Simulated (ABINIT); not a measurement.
Crystal: GePd.

```
Ge Pd
1.0
     3.17167    0.00000    0.00000
     0.00000    3.17167    0.00000
     0.00000    0.00000    3.17167
Ge Pd
1 1
Direct
  0.00000 0.00000 0.00000
  0.50000 0.50000 0.50000
```

The cell was built by a generator and needn't be a form met in nature.

| Quantity | Value |
| --- | --- |
| Program | ABINIT 10.8.3 (patched build) |
| Task | single point |
| Functional | PBE |
| Potentials or basis | JTH PAW PBE v2.0 |
| Cutoff | 599 eV |
| k mesh | 8 × 8 × 8 |
| Occupations | fermi-dirac, width 0.05 eV |
| Spin | no spin polarisation |

On this cell: pressure 0.1 GPa; largest force zero by symmetry; band gap on the k mesh none (metal or under the smearing width).

The same run follows on a disturbed copy (atoms moved at random, drawn with an rms of 0.05 Å):

```
Ge Pd
1.0
     3.17167    0.00000    0.00000
     0.00000    3.17167    0.00000
     0.00000    0.00000    3.17167
Ge Pd
1 1
Direct
  0.98939 0.02770 0.00243
  0.49888 0.51107 0.49862
```

Q: What changes?

A: The energy (extrapolated to zero smearing) moves by +1.5 meV/atom; pressure 0.3 GPa; largest force 0.115 eV/Å; band gap on the k mesh none (metal or under the smearing width).

Forces in eV/Å, atoms in the order of the input:
```
Ge   0.052 -0.100 -0.020
Pd  -0.052  0.100  0.020
```

Stress tensor (GPa, compression positive):
```
 0.25 -0.11 -0.02
-0.11  0.28  0.04
-0.02  0.04  0.24
```

Of two timed runs behind this (PBE single point; inputs of 2 atoms), the shorter needed 62 s of wall time and the longer 7.4 min, on one thread of Arm Neoverse V1. Launch command: `abinit run.abi > log 2>&1`. The hosts were shared with other jobs.
